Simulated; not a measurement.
**CdGa2Se4 (element-swapped structure): how the settings move a single-point run**

Aim: see which settings change the result for CdGa2Se4 (element-swapped structure), by how much, and at what cost.

Computed with an electronic-structure code (reference: DFT r2SCAN, plane waves, PAW, scalar-relativistic, no spin polarisation, unless a step's input says otherwise).

## 1. The structure to begin with

Symmetry: I-4, No. 82, tetragonal system. The conventional cell has a = 5.786 Å, b = 5.786 Å, c = 11.216 Å, α = 90.00°, β = 90.00°, γ = 90.00°. Around Cd (site symmetry -4) lie 4 Se at 2.65 Å. Ga (site symmetry -4) is surrounded by 4 Se at 2.46 Å. Around Ga (site symmetry -4) lie 4 Se at 2.45 Å. Se (site symmetry 1) has 2 Ga at 2.45 to 2.46 Å and 1 Cd at 2.65 Å as nearest neighbours.

Coordinates:

```cif
data_structure
_symmetry_space_group_name_H-M 'P 1'
_symmetry_Int_Tables_number 1
_cell_length_a 5.7863
_cell_length_b 5.7863
_cell_length_c 6.9418
_cell_angle_alpha 65.369
_cell_angle_beta 65.369
_cell_angle_gamma 90.000
_cell_volume 187.76
loop_
_atom_site_label
_atom_site_type_symbol
_atom_site_fract_x
_atom_site_fract_y
_atom_site_fract_z
_atom_site_occupancy
Cd1 Cd 0.00000 0.00000 0.00000 1
Ga1 Ga 0.75000 0.25000 0.50000 1
Ga2 Ga 0.50000 0.50000 0.00000 1
Se1 Se 0.39500 0.40500 0.73000 1
Se2 Se 0.59500 0.12500 0.27000 1
Se3 Se 0.87500 0.86500 0.73000 1
Se4 Se 0.13500 0.60500 0.27000 1
```

## 2. Reference

Input file input.yaml:

```yaml
crystal:
  lattice:
    - [0.0, 5.786338, 0.0]
    - [5.786338, 0.0, 0.0]
    - [2.893169, 2.893169, -5.6078]
  atoms:
    - { symbol: Cd, position: [0.0, 0.0, 0.0] }
    - { symbol: Ga, position: [0.75, 0.25, 0.5] }
    - { symbol: Ga, position: [0.5, 0.5, 0.0] }
    - { symbol: Se, position: [0.395, 0.405, 0.73] }
    - { symbol: Se, position: [0.595, 0.125, 0.27] }
    - { symbol: Se, position: [0.875, 0.865, 0.73] }
    - { symbol: Se, position: [0.135, 0.605, 0.27] }
  symmetry: { tolerance: 0.0003 }
kpoints:
  mp_grid: { grid: [4, 4, 4], shift: [0, 0, 0] }
magnetization:
  spin_polarized: false
scf:
  occupations: { method: methfessel_paxton, width: 0.0344 }
hamiltonian:
  pseudopotentials: { kind: paw }
  xc: r2scan
basis:
  ecutwfc: 500
output:
  forces: true
  stress: true
  eigenvalues: true
```

Command:

```sh
dft run input.yaml --threads 1 --pin off --max-ram 2560MiB --backend cpu --events-out ev --progress --plain --runs-dir out
```

The log of the run, cut to the lines that bear on the results:

```text
Warning: RAYON_NUM_THREADS=1 ignored (pool sized by the plan → 1); use --threads N
[...]
Pseudopotentials: kind: paw
Pseudopotential: Cd, paw, valence charge 20, recommended cutoff 500 eV (meta_gga), Cd.paw
Pseudopotential: Ga, paw, valence charge 13, recommended cutoff 500 eV (meta_gga), Ga.paw
Pseudopotential: Se, paw, valence charge 16, recommended cutoff 500 eV (meta_gga), Se.paw
Functional definition: r2SCAN
[...]
Crystal: 7 atoms, lattice volume = 187.759 Å³
Basis set: ecut = 500 eV, 4805 PW (Γ), exchange–correlation on 180×180×216 points (64 copies of the dense FFT grid, shifted against one another)
Bands: 66, of which v1, the nominal top of the filled ones, is band 55 counted from 1 (54 counted from 0)
Symmetry: 4 space group operations
Space group: I-4 (ITA 82), of the structure as read, at distance tolerance 1.7e-3 Å
k-points: 14 of 64 (time reversal used)
[...]
SCF iter   1: F=—  HF=-37766.406998 eV  |F-HF|=—  |Δ(HF+E_count)|=         —  Δρ=6.66e-3  dr2=4.67e-2  dr2_τ=2.65e-2  ethr=1.77e-3  ⟨swp⟩=6.0  Hψ=3169  notcnv=0  defer=2
[...]
SCF iter   8: F=-37766.427155 eV  HF=-37766.427155 eV  |F-HF|=9.68e-9  |Δ(HF+E_count)|=   1.90e-8  S|Δr|=    0.00e0  Δρ=2.87e-6  dr2=1.51e-8  dr2_τ=3.32e-10  ethr=9.09e-11  ⟨swp⟩=7.2  Hψ=3533  notcnv=0
[...]
SCF converged after 8 iterations
Stability not checked: this state was not tested for a lower state beside it, because cold or Methfessel-Paxton smearing, or corrected tetrahedra, fill the levels in a way that the test cannot read (fill_not_monotonic; see scf.lower_state_search)
Free energy (F): -37766.427155 eV
[...]
E sigma→0 (E₀):  -37766.427155 eV
Fermi energy:    6.788796 eV
Step filling:    the computed levels leave a gap of 1.8107 eV = 52.6 smearing widths at the electron count; against every level under it full and every level over it empty, smearing changes F+E_penalty+E_count by +6.49e-302 meV and its σ→0 estimate by -2.24e-299 meV
[...]
--- Forces (eV/Å), atoms counted from 1 ---
  atom   1  Cd     0.00000000    -0.00000000     0.00000000
  atom   2  Ga    -0.00000000    -0.00000000     0.00000000
  atom   3  Ga    -0.00000000    -0.00000000     0.00000000
  atom   4  Se     0.04398686     0.24294334     0.09192966
  atom   5  Se     0.24294334    -0.04398686    -0.09192966
  atom   6  Se    -0.04398686    -0.24294334     0.09192966
  atom   7  Se    -0.24294334     0.04398686    -0.09192966
[...]
--- Stress (GPa, compression-positive) ---
       -1.120321       0.000001      -0.000000
       -0.000001      -1.120321       0.000000
       -0.000000       0.000000      -1.816110
  P = ⅓ Tr σ = -1.3523 GPa (-13.523 kbar)
--- Band table (eV; the first three rows and the last of 14) ---
[...]
```

Run time: 33 s. Hardware: 1 thread of Arm Neoverse V2, shared host; peak memory 0.89 GiB.

## 3. Changing settings: ecutrho_ratio 8, xc_grid 1

input.yaml: that of step 2 with these lines changed.

```diff
@@ -25,2 +25,4 @@
   ecutwfc: 500
+  ecutrho_ratio: 8
+  xc_grid: 1
 output:
```

Command:

```sh
dft run input.yaml --threads 1 --pin off --max-ram 2560MiB --backend cpu --events-out ev --progress --plain --runs-dir out
```

The log of the run, cut to the lines that bear on the results:

```text
Warning: RAYON_NUM_THREADS=1 ignored (pool sized by the plan → 1); use --threads N
[...]
Pseudopotentials: kind: paw
Pseudopotential: Cd, paw, valence charge 20, recommended cutoff 500 eV (meta_gga), Cd.paw
Pseudopotential: Ga, paw, valence charge 13, recommended cutoff 500 eV (meta_gga), Ga.paw
Pseudopotential: Se, paw, valence charge 16, recommended cutoff 500 eV (meta_gga), Se.paw
Functional definition: r2SCAN
[...]
Crystal: 7 atoms, lattice volume = 187.759 Å³
Basis set: ecut = 500 eV, 4805 PW (Γ)
Bands: 66, of which v1, the nominal top of the filled ones, is band 55 counted from 1 (54 counted from 0)
Symmetry: 4 space group operations
Space group: I-4 (ITA 82), of the structure as read, at distance tolerance 1.7e-3 Å
k-points: 14 of 64 (time reversal used)
[...]
Free energy (F): -37766.427163 eV
[...]
E sigma→0 (E₀):  -37766.427163 eV
Fermi energy:    6.788803 eV
Step filling:    the computed levels leave a gap of 1.8107 eV = 52.6 smearing widths at the electron count; against every level under it full and every level over it empty, smearing changes F+E_penalty+E_count by +6.48e-302 meV and its σ→0 estimate by -2.24e-299 meV
[...]
--- Forces (eV/Å), atoms counted from 1 ---
  atom   1  Cd    -0.00000000    -0.00000000     0.00000000
  atom   2  Ga    -0.00000000    -0.00000000     0.00000000
  atom   3  Ga    -0.00000000    -0.00000000     0.00000000
  atom   4  Se     0.04396884     0.24282991     0.09193105
  atom   5  Se     0.24282991    -0.04396884    -0.09193105
  atom   6  Se    -0.04396884    -0.24282991     0.09193105
  atom   7  Se    -0.24282991     0.04396884    -0.09193105
[...]
--- Stress (GPa, compression-positive) ---
       -1.120241       0.000001      -0.000000
       -0.000001      -1.120241       0.000000
       -0.000000      -0.000000      -1.816230
  P = ⅓ Tr σ = -1.3522 GPa (-13.522 kbar)
--- Band table (eV; the first three rows and the last of 14) ---
[...]
```

It took 25 s on 1 thread of Arm Neoverse V2, shared host; peak memory 0.68 GiB.

Changing the numerical grids leaves the energy as it was (0.0 meV/atom).

## 4. Changed: starting moments, spin_polarized true, ecutwfc 550 eV

Input file input.yaml:

```yaml
crystal:
  lattice:
    - [0.0, 5.786338, 0.0]
    - [5.786338, 0.0, 0.0]
    - [2.893169, 2.893169, -5.6078]
  atoms:
    - { symbol: Cd, position: [0.0, 0.0, 0.0], spin: 0.2 }
    - { symbol: Ga, position: [0.75, 0.25, 0.5], spin: 0.2 }
    - { symbol: Ga, position: [0.5, 0.5, 0.0], spin: 0.2 }
    - { symbol: Se, position: [0.395, 0.405, 0.73], spin: 0.2 }
    - { symbol: Se, position: [0.595, 0.125, 0.27], spin: 0.2 }
    - { symbol: Se, position: [0.875, 0.865, 0.73], spin: 0.2 }
    - { symbol: Se, position: [0.135, 0.605, 0.27], spin: 0.2 }
  symmetry: { tolerance: 0.0003 }
kpoints:
  mp_grid: { grid: [4, 4, 4], shift: [0, 0, 0] }
magnetization:
  spin_polarized: true
scf:
  occupations: { method: methfessel_paxton, width: 0.0344 }
hamiltonian:
  pseudopotentials: { kind: paw }
  xc: r2scan
basis:
  ecutwfc: "550 eV"
output:
  forces: true
  stress: true
  eigenvalues: true
```

Command:

```sh
dft run input.yaml --threads 1 --pin off --max-ram 2560MiB --backend cpu --events-out ev --progress --plain --runs-dir out
```

The log of the run, cut to the lines that bear on the results:

```text
Warning: RAYON_NUM_THREADS=1 ignored (pool sized by the plan → 1); use --threads N
[...]
Pseudopotentials: kind: paw
Pseudopotential: Cd, paw, valence charge 20, recommended cutoff 500 eV (meta_gga), Cd.paw
Pseudopotential: Ga, paw, valence charge 13, recommended cutoff 500 eV (meta_gga), Ga.paw
Pseudopotential: Se, paw, valence charge 16, recommended cutoff 500 eV (meta_gga), Se.paw
Functional definition: r2SCAN
[...]
Crystal: 7 atoms, lattice volume = 187.759 Å³
Basis set: ecut = 550 eV, 5517 PW (Γ), exchange–correlation on 180×180×216 points (64 copies of the dense FFT grid, shifted against one another)
Bands: 67, of which v1, the nominal top of the filled ones, is band 55 counted from 1 (54 counted from 0)
Symmetry: 4 space group operations
Space group: I-4 (ITA 82), of the structure as read, at distance tolerance 1.7e-3 Å
Magnetic group: BNS 82.39 (UNI 699), of the structure as read, at distance tolerance 1.7e-3 Å
k-points: 14 of 64 (time reversal used)
[...]
Starting moments: Σ|m| = 1.4 μB on 7 of 7 sites
[...]
WARN: the starting moments were not kept: the SCF closed with an absolute magnetisation of 1.6e-5 μB, where they sum to 1.4 μB in size (7 sites). That is at most 0.1 of that sum. Measured as dr2_m measures the in/out step, that magnetisation stands 1.2e-11 eV from none, at or under the [...]
Spin contamination: 0.0000 ħ² per cell (⟨S²⟩ above its minimum at these occupations)
[...]
Free energy (F): -37766.430329 eV
[...]
E sigma→0 (E₀):  -37766.430329 eV
Fermi energy:    6.788704 eV
Step filling:    the computed levels leave a gap of 1.8108 eV = 52.6 smearing widths at the electron count; against every level under it full and every level over it empty, smearing changes F+E_penalty+E_count by +6.12e-302 meV and its σ→0 estimate by -2.12e-299 meV
[...]
--- Forces (eV/Å), atoms counted from 1 ---
  atom   1  Cd    -0.00000000    -0.00000000     0.00000000
  atom   2  Ga     0.00000000    -0.00000000     0.00000000
  atom   3  Ga    -0.00000000    -0.00000000     0.00000000
  atom   4  Se     0.04392039     0.24311154     0.09185376
  atom   5  Se     0.24311154    -0.04392039    -0.09185376
  atom   6  Se    -0.04392039    -0.24311154     0.09185376
  atom   7  Se    -0.24311154     0.04392039    -0.09185376
[...]
--- Stress (GPa, compression-positive) ---
       -1.121012       0.000000      -0.000000
       -0.000000      -1.121012       0.000000
       -0.000000       0.000000      -1.816715
  P = ⅓ Tr σ = -1.3529 GPa (-13.529 kbar)
--- Band table (eV; the first three rows and the last of 28) ---
[...]
```

Wall time 1.9 min (1 thread of Arm Neoverse V2, shared host); peak memory 1.1 GiB.

With the changed spin polarisation and cutoff the energy stays within 0.5 meV/atom: no moment survives, so both runs end on the same non-magnetic state.

## 5. Changed: eigensolver.kind davidson, n_extra_bands 2, ecutwfc 600 eV

input.yaml: that of step 2 with these lines changed.

```diff
@@ -20,2 +20,4 @@
   occupations: { method: methfessel_paxton, width: 0.0344 }
+  eigensolver: { kind: davidson }
+  n_extra_bands: 2
 hamiltonian:
@@ -24,3 +26,3 @@
 basis:
-  ecutwfc: 500
+  ecutwfc: "600 eV"
 output:
```

Command:

```sh
dft run input.yaml --threads 1 --pin off --max-ram 2560MiB --backend cpu --events-out ev --progress --plain --runs-dir out
```

The log of the run, cut to the lines that bear on the results:

```text
Warning: RAYON_NUM_THREADS=1 ignored (pool sized by the plan → 1); use --threads N
scf.n_extra_bands = 2 over 55 filled bands (N_el = 110.0): the run solves 57 bands
[...]
Pseudopotentials: kind: paw
Pseudopotential: Cd, paw, valence charge 20, recommended cutoff 500 eV (meta_gga), Cd.paw
Pseudopotential: Ga, paw, valence charge 13, recommended cutoff 500 eV (meta_gga), Ga.paw
Pseudopotential: Se, paw, valence charge 16, recommended cutoff 500 eV (meta_gga), Se.paw
Functional definition: r2SCAN
[...]
Crystal: 7 atoms, lattice volume = 187.759 Å³
Basis set: ecut = 600 eV, 6299 PW (Γ), exchange–correlation on 192×192×240 points (64 copies of the dense FFT grid, shifted against one another)
Bands: 57, of which v1, the nominal top of the filled ones, is band 55 counted from 1 (54 counted from 0)
Symmetry: 4 space group operations
[...]
Free energy (F): -37766.431596 eV
[...]
E sigma→0 (E₀):  -37766.431596 eV
Fermi energy:    6.788686 eV
Step filling:    the computed levels leave a gap of 1.8108 eV = 52.6 smearing widths at the electron count; against every level under it full and every level over it empty, smearing changes F+E_penalty+E_count by +6.07e-302 meV and its σ→0 estimate by -2.10e-299 meV
[...]
--- Forces (eV/Å), atoms counted from 1 ---
  atom   1  Cd     0.00000000    -0.00000000     0.00000000
  atom   2  Ga    -0.00000000    -0.00000000     0.00000000
  atom   3  Ga    -0.00000000     0.00000000     0.00000000
  atom   4  Se     0.04390413     0.24309614     0.09183284
  atom   5  Se     0.24309614    -0.04390413    -0.09183284
  atom   6  Se    -0.04390413    -0.24309614     0.09183284
  atom   7  Se    -0.24309614     0.04390413    -0.09183284
[...]
--- Stress (GPa, compression-positive) ---
       -1.121839       0.000001      -0.000000
       -0.000001      -1.121839       0.000000
       -0.000000      -0.000000      -1.817343
  P = ⅓ Tr σ = -1.3537 GPa (-13.537 kbar)
--- Band table (eV; the first three rows and the last of 14) ---
[...]
```

It took 58 s on 1 thread of Arm Neoverse V2, shared host; peak memory 1.1 GiB.

Changing the solver, band count and cutoff moves the energy by -0.6 meV/atom. More plane waves (600 against 500 eV) lower the energy, so the reference carries about that much basis error. Cost: 58 s against 33 s.

## 6. A run with other settings

input.yaml: that of step 2 with these lines changed.

```diff
@@ -20,2 +20,3 @@
   occupations: { method: methfessel_paxton, width: 0.0344 }
+  max_iter: 100
 hamiltonian:
@@ -24,3 +25,3 @@
 basis:
-  ecutwfc: 500
+  ecutwfc: "80 eV"
 output:
```

Command:

```sh
dft run input.yaml --threads 1 --pin off --max-ram 2560MiB --backend cpu --events-out ev --progress --plain --runs-dir out
```

The log of the run, cut to the lines that bear on the results:

```text
Warning: basis.ecutwfc = 80 eV is below the records' recommended 500 eV, and the density's cutoff is lower with it unless basis.ecutrho_ratio is high enough to keep the records' density cutoff: compare with a run at a higher cutoff
Warning: RAYON_NUM_THREADS=1 ignored (pool sized by the plan → 1); use --threads N
[...]
Pseudopotentials: kind: paw
Pseudopotential: Cd, paw, valence charge 20, recommended cutoff 500 eV (meta_gga), Cd.paw
Pseudopotential: Ga, paw, valence charge 13, recommended cutoff 500 eV (meta_gga), Ga.paw
Pseudopotential: Se, paw, valence charge 16, recommended cutoff 500 eV (meta_gga), Se.paw
Functional definition: r2SCAN
[...]
Crystal: 7 atoms, lattice volume = 187.759 Å³
Basis set: ecut = 80 eV, 297 PW (Γ), exchange–correlation on 72×72×96 points (64 copies of the dense FFT grid, shifted against one another)
Bands: 66, of which v1, the nominal top of the filled ones, is band 55 counted from 1 (54 counted from 0)
Symmetry: 4 space group operations
[...]
SCF converged after 10 iterations
Stability not checked: this state was not tested for a lower state beside it, because cold or Methfessel-Paxton smearing, or corrected tetrahedra, fill the levels in a way that the test cannot read (fill_not_monotonic; see scf.lower_state_search)
Free energy (F): -35159.395086 eV
[...]
E sigma→0 (E₀):  -35159.394709 eV
Entropy (-TS):   -0.001508 eV (-0.215 meV/atom)
Fermi energy:    1.641165 eV
[...]
--- Forces (eV/Å), atoms counted from 1 ---
  atom   1  Cd     0.00000000    -0.00000000     0.00000000
  atom   2  Ga     0.00000000     0.00000000     0.00000000
  atom   3  Ga    -0.00000000     0.00000000     0.00000000
  atom   4  Se    13.11410452    24.40228755    30.22063369
  atom   5  Se    24.40228755   -13.11410452   -30.22063369
  atom   6  Se   -13.11410452   -24.40228755    30.22063369
  atom   7  Se   -24.40228755    13.11410452   -30.22063369
[...]
--- Stress (GPa, compression-positive) ---
      -50.545310      -0.000001      -0.000000
        0.000001     -50.545310      -0.000000
       -0.000000      -0.000000     -66.933617
  P = ⅓ Tr σ = -56.0081 GPa (-560.081 kbar)
--- Band table (eV; the first three rows and the last of 14) ---
[...]
```

Run time: 5.4 s. Hardware: 1 thread of Arm Neoverse V2, shared host; peak memory 0.32 GiB.

## 7. A look at that input

The program finished normally, with warnings (cutoff below recommended). It gives a pressure of -56 GPa and a largest force of 41.0 eV/Å, far from the sound run.

In the input, basis.ecutwfc is 80 eV. The cutoff lies far under what these potentials need. The potentials' recommended cutoff is 500 eV.

The way back: set basis.ecutwfc to 500.

Changing the cutoff moves the energy by +372.43 eV/atom, and the pressure goes from -1.4 to -56.0 GPa, the gap on the mesh closes (it was 1.81 eV) and the largest force goes from 0.26 to 41.00 eV/Å. The lower cutoff gives the higher energy: the smaller basis describes the state less well. The log warns that the cutoff is under what these potentials recommend, so the shift is basis error. Cost: 10 SCF cycles against 8, 5.4 s against 33 s.

## 8. All runs together

| run | ending | energy change | pressure (GPa) | gap (eV) | force (eV/Å) | cycles | time |
| --- | --- | --- | --- | --- | --- | --- | --- |
| reference | converged | 0 | -1.4 | 1.81 | 0.26 | 8 | 33 s |
| 1: ecutrho_ratio 8, xc_grid 1 | converged | 0.0 meV/atom | -1.4 | 1.81 | 0.26 | 8 | 25 s |
| 2: starting moments, spin_polarized true, ecutwfc 550 eV | converged | -0.5 meV/atom | -1.4 | 1.81 | 0.26 | 14 | 1.9 min |
| 3: eigensolver.kind davidson, n_extra_bands 2, ecutwfc 600 eV | converged | -0.6 meV/atom | -1.4 | 1.81 | 0.26 | 8 | 58 s |
| 4: ecutwfc 80 eV | converged | +372.43 eV/atom | -56.0 | 0.00 | 41.00 | 10 | 5.4 s |

Residual by cycle in the longest SCF loop of each run; runs are numbered as in the table. The quantity is the density residual dr2, in eV.

| cycle | reference | run 1 | run 2 | run 3 | run 4 |
| --- | --- | --- | --- | --- | --- |
| 1 | 0.0467 | 0.0467 | 1.45 | 0.0466 | 1.7e3 |
| 2 | 0.0108 | 0.0108 | 0.768 | 0.0129 | 80 |
| 3 | 0.00217 | 0.00217 | 0.075 | 0.00267 | 2.27 |
| 5 | 2.1e-5 | 2.1e-5 | 0.00193 | 2.8e-5 | 0.0157 |
| 6 | 1.4e-6 | 1.4e-6 | 1.3e-4 | 1.7e-6 | 0.00235 |
| 7 | 1.7e-7 | 1.7e-7 | 7.0e-5 | 1.6e-7 | 2.3e-4 |
| 8 | 1.5e-8 | 1.5e-8 | 9.7e-6 | 2.4e-8 | 7.4e-6 |
| 9 | - | - | 3.3e-6 | - | 4.1e-7 |
| 10 | - | - | 1.1e-6 | - | 3.0e-8 |
| 12 | - | - | 8.2e-9 | - | - |
| 13 | - | - | 2.1e-9 | - | - |
| 14 | - | - | 4.0e-10 | - | - |

**Reading.** Of the converged runs whose energies compare with the reference's, «ecutwfc 80 eV» moves the energy most (+372.43 eV/atom) and «ecutrho_ratio 8, xc_grid 1» least (0.0 meV/atom). Run 4 ran under the cutoff that the potentials recommend, as the log warns, so basis error is mixed into its values. Of the variants the dearest is «starting moments, spin_polarized true, ecutwfc 550 eV» (1.9 min), the cheapest «ecutwfc 80 eV» (5.4 s), on a shared host.

Caveats on the reference run: the structure is made up and not relaxed.

The gaps are Kohn-Sham values of a semilocal functional, not quasiparticle or optical gaps. Such gaps usually fall short of the measured ones.
